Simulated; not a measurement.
Computed with DFT PBE, scalar-relativistic, plane waves, PAW. Cutoff 420 eV, Γ-centred meshes of about 0.25 Å⁻¹ or finer for metals and 0.3 Å⁻¹ for insulators (2π included), Gaussian smearing. No spin polarisation.

All energies are static (0 K, no zero-point motion).

Compare these two cells of SnGeSe₃, each relaxed at this level.

A.

```cif
data_structure
_symmetry_space_group_name_H-M 'R-3:H'
_symmetry_Int_Tables_number 148
_cell_length_a 6.9391
_cell_length_b 6.9391
_cell_length_c 19.0986
_cell_angle_alpha 90.000
_cell_angle_beta 90.000
_cell_angle_gamma 120.000
_cell_volume 796.40
loop_
_atom_site_label
_atom_site_type_symbol
_atom_site_symmetry_multiplicity
_atom_site_Wyckoff_symbol
_atom_site_fract_x
_atom_site_fract_y
_atom_site_fract_z
_atom_site_occupancy
Sn1 Sn 6 c 0.66667 0.33333 0.17324 1
Ge1 Ge 6 c 0.33333 0.66667 0.02242 1
Se1 Se 18 f 0.34828 0.03162 0.08210 1
```

B.

```cif
data_structure
_symmetry_space_group_name_H-M 'R3c:H'
_symmetry_Int_Tables_number 161
_cell_length_a 7.0753
_cell_length_b 7.0753
_cell_length_c 18.9977
_cell_angle_alpha 90.000
_cell_angle_beta 90.000
_cell_angle_gamma 120.000
_cell_volume 823.61
loop_
_atom_site_label
_atom_site_type_symbol
_atom_site_symmetry_multiplicity
_atom_site_Wyckoff_symbol
_atom_site_fract_x
_atom_site_fract_y
_atom_site_fract_z
_atom_site_occupancy
Sn1 Sn 6 a 0.00000 0.00000 0.20594 1
Ge1 Ge 6 a 0.33333 0.66667 0.17793 1
Se1 Se 18 b 0.29990 0.01459 0.10036 1
```

Problem. Which placement of the atoms is lower in energy, and by how much?

Solution. They are level within the accuracy (under 1 meV/atom apart). The two share one framework of sites and differ in which element sits where. A has the ilmenite type, space group R-3 (No. 148), 26.5 Å³/atom and no gap on its mesh; B has Sn and Ge ordered on corundum sites, space group R3c (No. 161), 27.5 Å³/atom and a gap of 0.02 eV. Counting Se atoms around Ge and Sn (those within 1.25 times the shortest such distance or 1.15 times the sum of covalent radii; a plus sign parts nearer from farther groups), A has Sn 6, Ge 6 and B has Sn 6, Ge 3+3. In A, around Sn lie 6 Se at 2.75–2.77 Å; Ge is surrounded by 3 Se at 2.73 Å and 3 Se at 2.94 Å; Se is surrounded by 1 Ge at 2.73 Å, 2 Sn at 2.75–2.77 Å and 1 Ge at 2.94 Å. In B, around Sn lie 3 Se at 2.70 Å and 3 Se at 2.88 Å; Ge is surrounded by 3 Se at 2.68 Å and 3 Se at 2.98 Å; Se has 1 Ge at 2.68 Å, 1 Sn at 2.70 Å, 1 Sn at 2.88 Å and 1 Ge at 2.98 Å. Both come from trial cells of a structure search, whose lowest cell (R-3, 28.7 Å³/atom) lies 101 meV/atom below the lower of the two.

The zero gap of R-3 may come from the functional, which often closes small gaps. Small gaps are read on the mesh alone, and bands can cross between its points. Cells relaxed within their symmetry can be saddle points.

Timing: 3 of the runs behind this (PBE cell relaxation; inputs of 10 atoms) needed 6.5 to 8 min of wall time each, on one thread of Intel Xeon Platinum 8259CL (Skylake/Cascade Lake). Launch command: `dft run input.yaml --threads 1 --pin off --max-ram 2560MiB --backend cpu --events-out ev --progress --plain --runs-dir out`. The hosts were shared, so the times are rough. The program was a development build.
